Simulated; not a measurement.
Relaxation: NiO

Launch command:

```bash
dft run input.yaml --threads 2 --pin off --max-ram 4096MiB --backend cpu --events-out ev --progress --plain --runs-dir out
```

Input:

```yaml
crystal:
  lattice:
    - [1.976482, 1.976482, 3.952964]
    - [-1.976482, 1.976482, 0.0]
    - [1.976482, 1.976482, 0.0]
  atoms:
    - { symbol: Ni, position: [0.0, 0.0, 0.0], spin: 2.0 }
    - { symbol: Ni, position: [0.5, 0.5, 0.0], spin: 2.0 }
    - { symbol: O, position: [0.0, 0.5, 0.5] }
    - { symbol: O, position: [0.5, 0.0, 0.5] }
  symmetry: { detect: false, time_reversal: true }
kpoints:
  mp_grid: { grid: [8, 8, 8], shift: [0, 0, 0] }
magnetization:
  spin_polarized: true
scf:
  occupations: { method: fermi_dirac }
  lower_state_search: "off"
hamiltonian:
  pseudopotentials: { kind: paw }
  xc: lda
  hubbard:
    projectors: all-electron-ortho-atomic
    sites: [{ species: Ni, l: d, u_eff: 1.79 }]
basis:
  ecutwfc: 420
  fft_grid_basis: typed
relax:
  max_steps: 60
  cell: { p_target: 0.0 }
  f_tol: 0.03
output:
  forces: true
  stress: true
  eigenvalues: true
  bader: true
  populations: true
  elf: true
  write_potential: true
  volumetric_format: npy
  dos:
    e_range: [-12, 8]
    de: 0.05
    projected: { site_lists: { Ni: [Ni], O: [O] } }
checkpoint:
  read: saved_state
```

Origin of the cell: a known structure type with other elements, at an estimated volume, so it need not be a known compound.

The smearing width isn't typed, so it takes its default of 0.1 eV.

The saved state is a converged single point of the same cell, with its larger moments on Ni1 up, Ni2 up.

The program first moved the atoms by about 0.01 Å at random, to leave a saddle point that the symmetry would hold.

Output (shortened):

```
SCF iter   1: F=—  HF=-12652.435214 eV  Δρ=4.71e-2  dr2=4.58e-2  dr2_m=1.49e-1  M=3.090 μB ∫|m|=3.099 μB
SCF iter   2: F=—  HF=-12652.555764 eV  Δρ=3.32e-2  dr2=2.28e-2  dr2_m=7.22e-2  M=3.074 μB ∫|m|=3.084 μB
SCF iter   3: F=—  HF=-12652.645879 eV  Δρ=1.31e-2  dr2=3.54e-4  dr2_m=3.77e-2  M=3.058 μB ∫|m|=3.068 μB
SCF iter   4: F=—  HF=-12652.660973 eV  Δρ=8.18e-3  dr2=6.03e-5  dr2_m=1.88e-2  M=3.051 μB ∫|m|=3.062 μB
SCF iter   5: F=—  HF=-12652.668075 eV  Δρ=5.75e-3  dr2=6.35e-6  dr2_m=9.33e-3  M=3.047 μB ∫|m|=3.057 μB
SCF iter   6: F=—  HF=-12652.671598 eV  Δρ=4.10e-3  dr2=1.38e-5  dr2_m=4.72e-3  M=3.040 μB ∫|m|=3.051 μB
[… 10 lines left out …]
SCF iter  17: F=—  HF=-12652.675352 eV  Δρ=5.87e-4  dr2=3.55e-5  dr2_m=5.43e-5  M=2.992 μB ∫|m|=3.002 μB
SCF iter  18: F=—  HF=-12652.675364 eV  Δρ=2.31e-4  dr2=1.30e-6  dr2_m=1.00e-5  M=2.987 μB ∫|m|=2.996 μB
SCF iter  19: F=—  HF=-12652.675372 eV  Δρ=2.35e-4  dr2=3.12e-5  dr2_m=1.66e-6  M=2.981 μB ∫|m|=2.991 μB  recentre
SCF iter  20: F=—  HF=-12652.675373 eV  Δρ=2.64e-4  dr2=4.09e-5  dr2_m=1.55e-6  M=2.981 μB ∫|m|=2.990 μB
SCF iter  21: F=—  HF=-12652.675371 eV  Δρ=3.44e-5  dr2=1.01e-7  dr2_m=1.40e-7  M=2.979 μB ∫|m|=2.989 μB
SCF iter  22: F=-12652.675371 eV  HF=-12652.675371 eV  Δρ=1.83e-5  dr2=6.86e-8  dr2_m=2.11e-8  M=2.978 μB ∫|m|=2.988 μB
relax step   1: F+E_penalty+E_count = -12652.672699 eV  Δ(F+E_penalty+E_count) = +0.000e0 eV  max|allowed force component| = 2.112e-1 eV/Å  Δτ_max = 0.0000 Å  P = +29.980 GPa  Ω = 30.884 Å³ […]
relax step   2: F+E_penalty+E_count = -12652.859982 eV  Δ(F+E_penalty+E_count) = -1.873e-1 eV  max|allowed force component| = 1.400e-1 eV/Å  Δτ_max = 0.0023 Å  P = +17.267 GPa  Ω = 32.222 Å³ […]
relax step   3: F+E_penalty+E_count = -12652.957787 eV  Δ(F+E_penalty+E_count) = -9.780e-2 eV  max|allowed force component| = 6.304e-2 eV/Å  Δτ_max = 0.0047 Å  P = +0.888 GPa  Ω = 34.235 Å³ […]
relax step   4: F+E_penalty+E_count = -12652.957561 eV  Δ(F+E_penalty+E_count) = +2.260e-4 eV  max|allowed force component| = 4.615e-2 eV/Å  Δτ_max = 0.0019 Å  P = +0.031 GPa  Ω = 34.353 Å³ […]
relax step   5: F+E_penalty+E_count = -12652.957795 eV  Δ(F+E_penalty+E_count) = -2.335e-4 eV  max|allowed force component| = 7.290e-4 eV/Å  Δτ_max = 0.0054 Å  P = -0.003 GPa  Ω = 34.357 Å³ […]
relax step   6: F+E_penalty+E_count = -12652.957799 eV  Δ(F+E_penalty+E_count) = -4.694e-6 eV  max|allowed force component| = 2.267e-4 eV/Å  Δτ_max = 0.0001 Å  P = -0.001 GPa  Ω = 34.356 Å³ […]
relax step   7: F+E_penalty+E_count = -12652.996922 eV  Δ(F+E_penalty+E_count) = -3.912e-2 eV  max|allowed force component| = 2.306e-4 eV/Å  Δτ_max = 0.0000 Å  P = +1.559 GPa  Ω = 34.356 Å³  stress off target by 1.59e0 GPa […]
relax step   8: F+E_penalty+E_count = -12652.996675 eV  Δ(F+E_penalty+E_count) = +2.478e-4 eV  max|allowed force component| = 1.683e-3 eV/Å  Δτ_max = 0.0003 Å  P = +0.124 GPa  Ω = 34.574 Å³ […]
relax step   9: F+E_penalty+E_count = -12652.996560 eV  Δ(F+E_penalty+E_count) = +1.144e-4 eV  max|allowed force component| = 1.948e-4 eV/Å  Δτ_max = 0.0003 Å  P = +0.002 GPa  Ω = 34.593 Å³ […]
relax step  10: F+E_penalty+E_count = -12652.998022 eV  Δ(F+E_penalty+E_count) = -1.462e-3 eV  max|allowed force component| = 1.143e-4 eV/Å  Δτ_max = 0.0000 Å  P = +0.023 GPa  Ω = 34.593 Å³  stress off target by 3.13e-2 GPa […]
WARN: the relaxation ended near the 32 symmetry operations of its rattled start. A stable structure does so, and so can a saddle point along a move or strain that wasn't checked. `relax.rando […]
SCF 11 converged in 8 iterations: F = -12652.998022 eV  dr2 = 1.12e-11
basis re-selected at this cell: Δ(F+E_penalty+E_count) = -1.462e-3 eV, ΔP = +0.021 GPa vs the last step (what re-selecting the basis moved, of the pressure what is left beyond the Pulay corre […]
SCF converged after 8 iterations
Magnetization: 3.6475 μB (25.8238 up, 22.1762 down)
Absolute magnetization: 3.6616 μB (∫|ρ↑−ρ↓|, with the PAW one-centre terms)
Spin contamination: 0.0134 ħ² per cell (⟨S²⟩ above its minimum at these occupations)
Per-site moments (μB) at R_I (Å): [(1.461742, 0.846705), (1.461742, 0.846705), (0.298706, 0.846705), (0.298706, 0.846705)]
Free energy (F): -12652.998022 eV
Harris-Foulkes:  -12652.998022 eV  (|F-HF|=5.46e-12)
Internal energy: -12652.947653 eV  (E = F + TS)
E sigma→0 (E₀):  -12652.972838 eV
Entropy (-TS):   -0.050369 eV (-12.592 meV/atom)
Fermi energy:    14.981414 eV
--- Per-component energies (eV) ---
  E_band       = -632.975746
  E_kinetic    = 906.116008
  E_local      = -7819.760013  (includes V_loc(G=0)·N_el)
  E_nonlocal   = 1393.511835
  E_hartree    = 3217.175144
  E_xc         = -310.185977
  E_vxc        = -400.258529  (∫ρ·V_xc dr)
  E_hubbard    = 0.846435  (on-site DFT+U / exact-exchange correction)
  E_vhub       = -13.404531  (the Hubbard potential's part of the band-sum identity)
  E_paw        = -3426.611698  (= ΣΔE_a)
  E_vpaw       = -1133.536506  (= ΣTr[D̂ρ^β])
  E_aug_tail   = 0.005949  (compensation charges beyond the density's cutoff)
  E_ewald      = -6615.107419
  E_core_change = 1.062084  (= ΣΔE_core)
  E_smearing   = -0.050369  (= −TS)
  Σ components = -12652.998022   (vs F -12652.998022, Δ=0.00e0)
--- Forces (eV/Å), atoms counted from 1 ---
  atom   1  Ni    -0.000003     0.000015     0.000031
  atom   2  Ni    -0.000023     0.000060    -0.000020
  atom   3  O      0.000011     0.000039    -0.000022
  atom   4  O      0.000015    -0.000114     0.000011
  max |Σ_I F_I| component: 1.93e-7 eV/Å
--- Stress (GPa, compression-positive) ---
        0.018868       0.000024       0.000041
        0.000024       0.018753      -0.000020
        0.000041      -0.000020       0.031262
  P = ⅓ Tr σ = 0.0230 GPa (0.230 kbar)
Occupation matrices written to <dir>
--- Relaxed structure (8 steps of the walk, 8 accepted, 2 SCFs on fresh bases) ---
  F+E_penalty+E_count = -12652.998022 eV   max|allowed force component| = 1.143e-4 eV/Å   (the final SCF, on the basis selected at the relaxed cell)
  cell:  # Å, volume = 34.5934 Å³
    - [2.052636, 2.052639, 4.105239]
    - [-2.052638, 2.052639, 9.574e-7]
    - [2.052637, 2.052639, -3.390e-7]
  atoms:
    - { symbol: Ni, position: [0.000837, 0.000900, 2.243e-5] }
    - { symbol: Ni, position: [0.500838, 0.500901, 2.390e-5] }
    - { symbol: O, position: [0.000839, 0.500901, 0.500020] }
    - { symbol: O, position: [0.500837, 0.000907, 0.500029] }
--- Löwdin populations: 4 sites ---
  site symbol       q [e]    m [muB]
     0     Ni     16.9553     1.4365
     1     Ni     16.9553     1.4365
     2      O      6.9275     0.3869
     3      O      6.9275     0.3869
  spilling = 0.004885 (of n_electrons = 48.000000)
--- Bader charges: 4 sites ---
  site symbol  charge [e]  shift [e]    m [muB]
     0     Ni      1.1196     0.0048     1.5023
     1     Ni      1.1196     0.0048     1.5023
     2      O     -1.1196     0.0048     0.3214
     3      O     -1.1196     0.0048     0.3214
  estimated error of the sums over rays = 3.7e-4 e
```

Before:

Space group Fm-3m (No. 225); the run's cell has a = 4.841 Å, b = 2.795 Å, c = 2.795 Å, α = 90.00°, β = 54.74°, γ = 90.00°. Shortest distances: Ni–O 1.98 Å, Ni–Ni 2.80 Å, O–O 2.80 Å.

After:

Space group Fm-3m (No. 225); the run's cell has a = 5.028 Å, b = 2.903 Å, c = 2.903 Å, α = 90.00°, β = 54.74°, γ = 90.00°. Shortest distances: Ni–O 2.05 Å, O–O 2.90 Å, Ni–Ni 2.90 Å.

| Property | Result |
| --- | --- |
| Free energy lowered by | 81.3 meV/atom |
| Volume change | 12.01 % |
| Final pressure | 0.02 GPa |
| Relaxation steps listed | 10 |
| Gap on the mesh | none (metal) |
| Site moments at the end (small spheres, which read low) | Ni1 +1.5, Ni2 +1.5 μB |
| Total moment | 3.65 μB |

Caveats: the displaced walk ended near the symmetry of the start; the k mesh is coarse if the cell is a metal; the magnetic state was chosen at the start cell and may not be the lowest after relaxing; the program displaced the start to leave a saddle point.

The run took 6.2 min on 2 threads of Intel(R) Xeon(R) Platinum 8375C CPU @ 2.90GHz (Ice Lake), on a shared host, peak memory 0.94 GiB, from a saved density.
